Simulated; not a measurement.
A trial cell of YCl3, before relaxation:

```cif
data_structure
_symmetry_space_group_name_H-M 'I4/mmm'
_symmetry_Int_Tables_number 139
_cell_length_a 4.6920
_cell_length_b 4.6920
_cell_length_c 9.3148
_cell_angle_alpha 90.000
_cell_angle_beta 90.000
_cell_angle_gamma 90.000
_cell_volume 205.06
loop_
_atom_site_label
_atom_site_type_symbol
_atom_site_symmetry_multiplicity
_atom_site_Wyckoff_symbol
_atom_site_fract_x
_atom_site_fract_y
_atom_site_fract_z
_atom_site_occupancy
Y1 Y 2 a 0.00000 0.00000 0.00000 1
Cl1 Cl 4 d 0.00000 0.50000 0.25000 1
Cl2 Cl 2 b 0.50000 0.50000 0.00000 1
```

Computed with DFT PBE, scalar-relativistic, plane waves, PAW. Cutoff 420 eV, Gaussian smearing, Γ-centred meshes. Cell and atoms relax first on a coarse mesh and then on a converged one. In between, the cell is made exact in the group found at 0.06 Å. The steps can't lower the symmetry of their start. No spin polarisation.

A guess keeps its type if space group and coordination stay and the shape of the cell changes little (axis ratios within about 15 %, angles within 6°); the volume may change.

**Question.** Will the relaxed cell still be of the starting type?

**Answer.** It keeps its type. The symmetry stays I4/mmm (No. 139). The volume per atom shrinks by 19.2 %, from 25.6 to 20.7 Å³. The shortest distance goes from 3.31 Å (Y–Cl and Cl–Cl) to 3.03 Å (Y–Cl and Cl–Cl). The ratio c/a of the conventional cell changes by a factor of 0.90. Counting neighbours within 15 % of an atom's shortest distance, the start has Cl 12, Y 12 and the end Cl 12, Y 12.

The last run used an 8×8×8 mesh for its 4-atom cell and Gaussian smearing of 0.02 eV. A structure relaxed within its symmetry needn't be a true minimum.

Wall time of the runs with 4 atoms in the input, where recorded: PBE single point, 2.7 s; PBE cell relaxation (2 runs), 13 to 17 s each. They ran on one thread of Intel Xeon Platinum 8488C (Sapphire Rapids). Launch command: `dft run input.yaml --threads 1 --pin off --max-ram 2560MiB --backend cpu --events-out ev --progress --plain --runs-dir out`. This isn't a like-for-like benchmark. The hosts were shared with other jobs. The program was a development build.
